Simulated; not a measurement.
**TlF under strong compression**

```xyz
2
Lattice="-1.9841 1.9841 2.8120 1.9841 -1.9841 2.8120 1.9841 1.9841 -2.8120" Properties=species:S:1:pos:R:3 pbc="T T T"
Tl    0.0000    0.0000    0.0000
F     0.0000    0.0000    2.8120
```

The base volume is that of a database entry, with shape and atoms relaxed on PAW files at held volume, so it needn't be at zero pressure; the structure needn't be the stable phase, at rest or compressed.

Its volume is scaled, and at each volume shape and atoms are relaxed on PAW files; all methods then take that cell.

Computed with an electronic-structure code; functional PBEsol, scalar-relativistic. Settings: a Γ-centred 10×10×10 k mesh, Fermi–Dirac smearing of 0.03 eV, no spin polarisation. Methods: LAPW: all electrons, basis error target 1 meV/atom; PAW: frozen-core files, cutoff 420 eV.

Energies are extrapolated to zero smearing and count from the unscaled cell; pressure is positive in compression; gaps take the mesh and a band path. No temperature or zero-point motion is included.

Spin–orbit coupling is left out, which matters for the heavy atoms. The PAW files were made under PBE.

```json
{"V/V0": "1.00", "V (Å³/atom)": "22.14", "P LAPW (GPa)": "-1.64", "ΔE LAPW (eV/atom)": "0.000", "P PAW − LAPW (GPa)": "0.01", "ΔE PAW − LAPW (meV/atom)": "0.0", "gap (eV)": "2.00", "space group": "Fm-3m", "shortest distance (Å)": "?"}
{"V/V0": "0.85", "V (Å³/atom)": "18.82", "P LAPW (GPa)": "5.93", "ΔE LAPW (eV/atom)": "0.032", "P PAW − LAPW (GPa)": "0.01", "ΔE PAW − LAPW (meV/atom)": "0.3", "gap (eV)": "1.38", "space group": "Fm-3m", "shortest distance (Å)": "2.659"}
{"V/V0": "0.70", "V (Å³/atom)": "15.50", "P LAPW (GPa)": "26.2", "ΔE LAPW (eV/atom)": "0.330", "P PAW − LAPW (GPa)": "0.01", "ΔE PAW − LAPW (meV/atom)": "0.5", "gap (eV)": "0.45", "space group": "Fm-3m", "shortest distance (Å)": "2.493"}
{"V/V0": "0.60", "V (Å³/atom)": "13.28", "P LAPW (GPa)": "57.7", "ΔE LAPW (eV/atom)": "0.884", "P PAW − LAPW (GPa)": "0.06", "ΔE PAW − LAPW (meV/atom)": "0.9", "gap (eV)": "0.09", "space group": "Fm-3m", "shortest distance (Å)": "2.368"}
```

**Question.** Fill in "shortest distance (Å)" for the row "1.00".

**Answer.** 2.806.

**Question.** From the table, what is the rise of the enthalpy H = E + pV up to the last row, and how stiff is the crystal between the last two rows?

**Answer.** ΔH = 0.884 eV + (57.7 GPa × 13.28 Å³ + 1.64 GPa × 22.14 Å³) × 0.006242 eV/(GPa·Å³) = 5.89 eV/atom, of which pV makes 85 %. The mean bulk modulus there is −ΔP/Δln V = 204 GPa.

**Question.** How do the Löwdin populations by LAPW change from the unscaled cell to the last row?

**Answer.** Tl 6s 1.78 → 1.55, Tl 6p 0.72 → 1.08, F 2p 5.57 → 5.50 electrons an atom. These are projections on the shells that the free atoms fill; 0.03 e a cell lies outside them at the start and 0.04 e at the end.

Run times: 8 timed runs behind this (inputs of 2 atoms) took 3.1 to 19 s of wall time each (median 9.4 s), on one thread of Intel Xeon Platinum 8581C (Emerald Rapids). Launch command: `dft run input.yaml --threads 1 --pin off --max-ram 2048MiB --backend cpu --events-out ev --progress --plain --runs-dir out`. The hosts were shared, and the program was a development build.
